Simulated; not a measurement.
Computed with an electronic-structure code, DFT PBE, scalar-relativistic, plane waves, PAW. Settings: cutoff 420 eV, Γ-centred meshes spaced at most about 0.3 Å⁻¹ (2π included), Gaussian smearing. No spin polarisation.

These are static total energies at zero pressure.

Task: Order these relaxed structures of CaO by energy, lowest first, with the energy over the lowest of them.
A.

```cif
data_structure
_symmetry_space_group_name_H-M 'Fddd:1'
_symmetry_Int_Tables_number 70
_cell_length_a 7.2717
_cell_length_b 10.2008
_cell_length_c 10.2566
_cell_angle_alpha 90.000
_cell_angle_beta 90.000
_cell_angle_gamma 90.000
_cell_volume 760.81
loop_
_atom_site_label
_atom_site_type_symbol
_atom_site_symmetry_multiplicity
_atom_site_Wyckoff_symbol
_atom_site_fract_x
_atom_site_fract_y
_atom_site_fract_z
_atom_site_occupancy
Ca1 Ca 16 f 0.50000 0.16028 0.00000 1
O1 O 16 g 0.75000 0.25000 0.40624 1
```

B.

```cif
data_structure
_symmetry_space_group_name_H-M 'P3_212'
_symmetry_Int_Tables_number 153
_cell_length_a 3.8347
_cell_length_b 3.8347
_cell_length_c 8.1467
_cell_angle_alpha 90.000
_cell_angle_beta 90.000
_cell_angle_gamma 120.000
_cell_volume 103.75
loop_
_atom_site_label
_atom_site_type_symbol
_atom_site_symmetry_multiplicity
_atom_site_Wyckoff_symbol
_atom_site_fract_x
_atom_site_fract_y
_atom_site_fract_z
_atom_site_occupancy
Ca1 Ca 3 a 0.49664 0.50336 0.66667 1
O1 O 3 a 0.16905 0.83095 0.66667 1
```

Result: A (0 meV/atom), B (162 meV/atom). Forms: A Fddd; B P3_212. Counting O atoms around Ca (those within 1.25 times the shortest such distance or 1.15 times the sum of covalent radii): A has Ca 4; B has Ca 3. Both come from invented guesses. The lowest form computed isn't among them: it has the rock salt type, space group Fm-3m (No. 225), 14.1 Å³/atom, is reached from a measured cell (COD) and lies 270 meV/atom below the best shown.

Cells relaxed within their symmetry can be saddle points. Some candidate types were left out of the draw beforehand, so a known form may be missing.
